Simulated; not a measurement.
## Be started at a second open point in zincblende BeS, 65 atoms, charge 0

All numbers come from an electronic-structure code (PAW, plane waves, no spin–orbit coupling) at the single k point (¼, ¼, ¼) without its symmetry partners. The atoms were relaxed with PBEsol in a fixed cell; other functionals are single points on those atoms unless said otherwise. The valence top and gap of the host come from its small cell on a dense mesh, with the band extrema sought between the mesh points, lined up by the mean potential, PBEsol gap 2.91 eV, r²SCAN gap 3.55 eV.

Relaxed structure:

```
Be S
1.0
     9.67599    0.00000    0.00000
     0.00000    9.67599    0.00000
     0.00000    0.00000    9.67599
Be S
33 32
Direct
  0.99943 0.00026 0.99965
  0.99950 0.99956 0.49852
  0.99928 0.50014 0.99923
  0.99972 0.49998 0.49873
  0.49976 0.99996 0.99906
  0.50002 0.99988 0.49888
  0.49873 0.50118 0.00519
  0.50148 0.50163 0.48966
  0.25089 0.24898 0.99944
  0.24362 0.24232 0.49236
  0.24166 0.75622 0.00552
  0.25073 0.74982 0.49861
  0.75907 0.23869 0.00587
  0.75190 0.24869 0.49851
  0.75116 0.74936 0.99928
  0.75827 0.75591 0.48906
  0.24939 0.99950 0.24967
  0.25048 0.99942 0.75004
  0.25052 0.49979 0.24964
  0.24064 0.50149 0.75181
  0.75063 0.99960 0.24991
  0.75068 0.99908 0.74949
  0.75055 0.49921 0.24935
  0.75820 0.49954 0.75055
  0.99953 0.24843 0.24975
  0.99964 0.24883 0.75017
  0.99935 0.74960 0.25053
  0.99915 0.74937 0.75030
  0.49993 0.24909 0.24992
  0.50152 0.23978 0.75199
  0.49963 0.74910 0.25006
  0.49859 0.75598 0.75175
  0.49514 0.50440 0.75884
  0.12573 0.12523 0.12487
  0.12559 0.12485 0.62564
  0.12457 0.62462 0.12579
  0.12472 0.62627 0.62431
  0.62509 0.12420 0.12559
  0.62687 0.12426 0.62419
  0.62606 0.62549 0.12511
  0.62590 0.62430 0.62527
  0.37542 0.37458 0.12525
  0.37892 0.37705 0.62671
  0.37577 0.87501 0.12499
  0.37543 0.87544 0.62449
  0.87579 0.37479 0.12478
  0.87676 0.37437 0.62440
  0.87565 0.87492 0.12507
  0.87564 0.87461 0.62483
  0.37612 0.12478 0.37481
  0.37479 0.12399 0.87591
  0.37471 0.62586 0.37405
  0.37185 0.62828 0.87767
  0.87570 0.12463 0.37480
  0.87661 0.12322 0.87381
  0.87627 0.62372 0.37363
  0.87604 0.62554 0.87567
  0.12562 0.37550 0.37497
  0.12465 0.37427 0.87626
  0.12553 0.87490 0.37522
  0.12429 0.87591 0.87457
  0.62678 0.37404 0.37424
  0.62734 0.37382 0.87528
  0.62490 0.87545 0.37425
  0.62615 0.87524 0.87569
```

Chemical potentials μ are those of reference phases of the elements at zero temperature by the same functional (the usual solids, diamond for C, grey Sn, and the molecules H2, N2, O2, F2, Cl2, Br2 and S8).

| functional | E(defect) − E(host) − Σ nμ + q·E_VBM (eV) | monopole (eV) | alignment (eV) | formation energy at E_F = VBM (eV) | moment (μB) | wall time, shared host |
| --- | --- | --- | --- | --- | --- | --- |
| PBEsol | 5.13 | 0.00 | 0.00 | 5.13 | 2.0 | 8.4 s on NVIDIA GB300 (relaxation) |

(1) Estimate the formation energy and moment that r²SCAN gives on these atoms.

r²SCAN one-electron levels near the gap (the ten most localised at most), from the host's valence top:

| level (eV) | spin | filling | atoms sharing it | element of the atom with most weight |
| --- | --- | --- | --- | --- |
| -0.27 | up | 1.00 | 47.5 | spread |
| -0.27 | up | 1.00 | 47.7 | spread |
| -0.26 | down | 1.00 | 47.5 | spread |
| -0.25 | down | 1.00 | 47.8 | spread |
| 3.70 | up | 1.00 | 31.4 | spread |
| 3.83 | up | 1.00 | 44.4 | spread |

All elements are taken at their own reference at once; growth conditions shift these energies, within the limits that competing phases set.

One k point and a cell of this size can leave errors of several tenths of an eV in such numbers.

Answers

(1) 6.03 eV at E_F = VBM, moment 2.0 μB.
